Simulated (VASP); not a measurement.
**SnGe: single point with HSE06**

The system is SnGe.

```xyz
2
Lattice="3.5625 0.0000 0.0000 0.0000 3.5625 0.0000 0.0000 0.0000 3.5625" Properties=species:S:1:pos:R:3 pbc="T T T"
Sn    0.0000    0.0000    0.0000
Ge    1.7813    1.7813    1.7813
```

The cell was built by a generator and needn't be a form met in nature.

| Quantity | Value |
| --- | --- |
| Program | VASP 6.6.1 |
| Task | single point |
| Functional | HSE06 |
| Potentials or basis | VASP PAW PBE potentials, release 64 (Sn_d, Ge_d) |
| Cutoff | 520 eV |
| k mesh | 4 × 4 × 4 |
| Occupations | fermi-dirac, width 0.02 eV |
| Spin | no spin polarisation |

The pressure is -2.3 GPa and the band gap on the k mesh is none (metal or under the smearing width).

Levels at points of the mesh, in eV from the Fermi level:
```tsv
k point	band 10	band 11	band 12	band 13	band 14	band 15	band 16	band 17	band 18	band 19
(0.00, 0.00, 0.00)	-23.94	-13.89	-2.84	-0.73	-0.73	-0.73	4.23	4.23	9.43	9.43
(0.50, 0.00, 0.00)	-23.94	-10.95	-10.06	2.08	2.24	2.24	3.07	3.38	3.38	6.55
(0.50, 0.50, 0.00)	-23.89	-8.73	-7.18	-5.80	-5.80	3.31	5.43	6.48	6.48	8.41
(0.50, 0.50, 0.50)	-23.89	-7.39	-4.91	-2.25	-2.25	-2.25	-1.96	-1.96	-1.96	19.27
```

Wall time 12 min on 1 thread of Intel(R) Xeon(R) Platinum 8488C (Sapphire Rapids), on a shared host, peak memory 0.27 GiB.

Caveat: the k mesh is coarse (spacing up to 0.44 Å⁻¹), so the values aren't converged, least of all with exact exchange; the PAW data sets were made with another functional, which shifts forces and pressure a little.
